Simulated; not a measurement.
# Stability checks on a candidate for CrSi6Mo2

It was reached by relaxing an invented guess, and it needn't be the stable form of this composition.

Theory: DFT PBE, scalar-relativistic, plane waves, PAW. Plane waves to 420 eV, a 10×10×6 mesh through Γ for the 9-atom cell and 0.01 eV Gaussian smearing; no spin polarisation.

```
Cr Si Mo
1.0
     2.26922   -3.96603    0.00000
     2.26922    3.96603    0.00000
     0.00000    0.00000    6.52407
Cr Si Mo
1 6 2
Direct
  0.50000 0.50000 0.50000
  0.16940 0.33105 0.17226
  0.83782 0.16218 0.50000
  0.33105 0.16940 0.82774
  0.83060 0.66895 0.17226
  0.16218 0.83782 0.50000
  0.66895 0.83060 0.82774
  0.00000 0.50000 0.83171
  0.50000 0.00000 0.16829
```

Formation energies are uncorrected and refer to the elements' standard structures at the same level.

Problem. These tests were run: energy against the elements; random kick, then relaxation without symmetry; phonons on a 2×2×1 q mesh. What do they show?

Solution.

| test | result |
| --- | --- |
| energy against the elements | −0.412 eV/atom |
| random kick, then relaxation without symmetry | returns |
| phonons on a 2×2×1 q mesh | no imaginary mode on the mesh |

It fails none of these tests. Other phases of the system weren't compared here, so this isn't yet thermodynamic stability.

Trial moments died out on the coarse mesh, so the last step has no spin; another magnetic start might hold. The kick test ran on a coarse mesh. The run for the phonons used a 10×10×6 k mesh. Another cell of CrSi6Mo2 relaxed alike, in Immm, lies 23 meV/atom lower, so this cell isn't the stable form at this level.

Wall-clock times, where recorded: PBE single point (9 atoms), 32 s; PBE cell relaxation (3 runs, 9 atoms), 66 s to 3.1 min each; PBE phonon run, 22 min. They ran on 4 threads of Arm Neoverse N1 or Intel Xeon Platinum 8259CL (Skylake/Cascade Lake). Launch command: `dft run input.yaml --threads 4 --pin off --max-ram 8192MiB --backend cpu --events-out ev --progress --plain --runs-dir out`. The times give a sense of scale, and aren't a controlled comparison. The hosts were shared, so the times are rough. The program was a development build.
